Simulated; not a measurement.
input.yaml

```yaml
crystal:
  lattice:
    - [2.646642024, 0.0, 0.0]
    - [0.0, 2.646642024, 0.0]
    - [0.0, 0.0, 2.646642024]
  atoms:
    - { symbol: Ge, position: [0.0, 0.0, 0.0] }
hamiltonian:
  xc: lda
  pseudopotentials:
    kind: paw
    paw:
      Ge: "pseudopotentials/Ge.paw"
basis:
  ecutwfc: 420
  fft_grid_basis: typed
kpoints:
  mp_grid: { grid: [19, 19, 19], shift: [0, 0, 0] }
magnetization:
  spin_polarized: false
scf:
  occupations: { method: fermi_dirac, width: 0.1 }
```

and its output:

```
Warning: the record states the generating functional pbe (its physics header spells it `PBE`), which answers neither for hamiltonian.xc's functional nor for the lda family's — results may be inconsistent (PPs are generated against a specific XC)
Engine: dft, aarch64-unknown-linux-gnu
Pseudopotentials: kind: paw
Pseudopotential: Ge, paw, valence charge 14, recommended cutoff 420 eV (normal) 
Functional definition: SPW92
  exchange = slater_x
  correlation = pw_c
Crystal: 1 atoms, lattice volume = 18.539 Å³
Basis set: ecut = 420 eV, 365 PW (Γ)
Bands: 11, of which v1, the nominal top of the filled ones, is band 7 counted from 1 (6 counted from 0)
Symmetry: 48 space group operations
Space group: Pm-3m (ITA 221), of the structure as read, at distance tolerance 2.6e-5 Å
k-points: 220 of 6859
Non-local potential: Ge, projectors of the file, l = 0: 2, l = 1: 2, l = 2: 3, l = 3: 1
PAW form: soft (Blöchl's): semilocal exchange-correlation on the pseudo side does not see the compensation charge
PAW frozen core: Ge, regenerated for the run's functional, and the local potential with it (the file was generated under x = pbe(κ = 0.804, μ = 0.2195149727645171), c = pbe(β = 0.06672455060314922))
PAW one-centre angular grid: Ge, 590 points (default); XC on 64 Gauss nodes
Initial density: superposition of atomic densities (neutral atoms: chi_scale 0, normalization atom), corrected by the library's trained network
Initial wavefunctions: pseudopotential atomic-orbital guess
Functional: x = slater, c = lda
SCF iter   1: F=—  HF=-4215.531298 eV  |F-HF|=—  |Δ(HF+E_count)|=         —  Δρ=5.74e-3  dr2=2.29e-3  ethr=1.77e-3  ⟨swp⟩=5.1  Hψ=14139  notcnv=0
SCF iter   2: F=—  HF=-4215.530337 eV  |F-HF|=—  |Δ(HF+E_count)|=   9.60e-4  Δρ=3.18e-3  dr2=9.02e-4  ethr=1.64e-5  ⟨swp⟩=2.0  Hψ=5346  notcnv=0
SCF iter   3: F=—  HF=-4215.530105 eV  |F-HF|=—  |Δ(HF+E_count)|=   2.33e-4  Δρ=6.17e-4  dr2=2.21e-5  ethr=6.45e-6  ⟨swp⟩=2.0  Hψ=2819  notcnv=0
SCF iter   4: F=—  HF=-4215.530082 eV  |F-HF|=—  |Δ(HF+E_count)|=   2.24e-5  Δρ=8.94e-5  dr2=7.11e-7  ethr=1.58e-7  ⟨swp⟩=2.0  Hψ=3904  notcnv=0
iter 5 did not close the SCF: its close was put off for the readings that it lacked (scf_convergence_deferred on its scf_iter line)
SCF iter   5: F=-4215.530082 eV  HF=-4215.530082 eV  |F-HF|=1.02e-7  |Δ(HF+E_count)|=   7.69e-7  Δρ=2.55e-5  dr2=5.64e-8  ethr=5.08e-9  ⟨swp⟩=2.0  Hψ=3943  notcnv=0
SCF iter   6: F=-4215.530082 eV  HF=-4215.530082 eV  |F-HF|=1.55e-8  |Δ(HF+E_count)|=   3.58e-8  Δρ=9.74e-6  dr2=8.01e-9  ethr=4.03e-10  ⟨swp⟩=1.0  Hψ=6819  notcnv=0
SCF 1 converged in 6 iterations: F = -4215.530082 eV  dr2 = 8.01e-9
SCF converged after 6 iterations
Free energy (F): -4215.530082 eV
Harris-Foulkes:  -4215.530082 eV  (|F-HF|=1.55e-8)
Internal energy: -4215.514505 eV  (E = F + TS)
E sigma→0 (E₀):  -4215.522293 eV
Entropy (-TS):   -0.015577 eV (-15.577 meV/atom)
Fermi energy:    10.692929 eV
--- Per-component energies (eV) ---
  E_band       = -117.463415
  E_kinetic    = 112.033227
  E_local      = -2172.511872  (includes V_loc(G=0)·N_el)
  E_nonlocal   = 419.762569
  E_hartree    = 951.153832
  E_xc         = -75.715959
  E_vxc        = -65.730566  (∫ρ·V_xc dr)
  E_paw        = -1939.323814  (= ΣΔE_a)
  E_vpaw       = -313.330007  (= ΣTr[D̂ρ^β])
  E_aug_tail   = 0.000183  (compensation charges beyond the density's cutoff)
  E_ewald      = -1512.820997
  E_core_change = 1.908326  (= ΣΔE_core)
  E_smearing   = -0.015577  (= −TS)
  E_closure    = -0.000000  (closes the sum)
  Σ components = -4215.530082   (vs F -4215.530082, Δ=0.00e0)
```

Launched by

```sh
dft run input.yaml --threads 2 --pin off --max-ram 5120MiB --backend cpu --events-out ev --progress --plain --runs-dir out
```

On 2 threads of Arm Neoverse V1 (shared host) this took about 1.3 s of wall time and 2.3 s of CPU time.
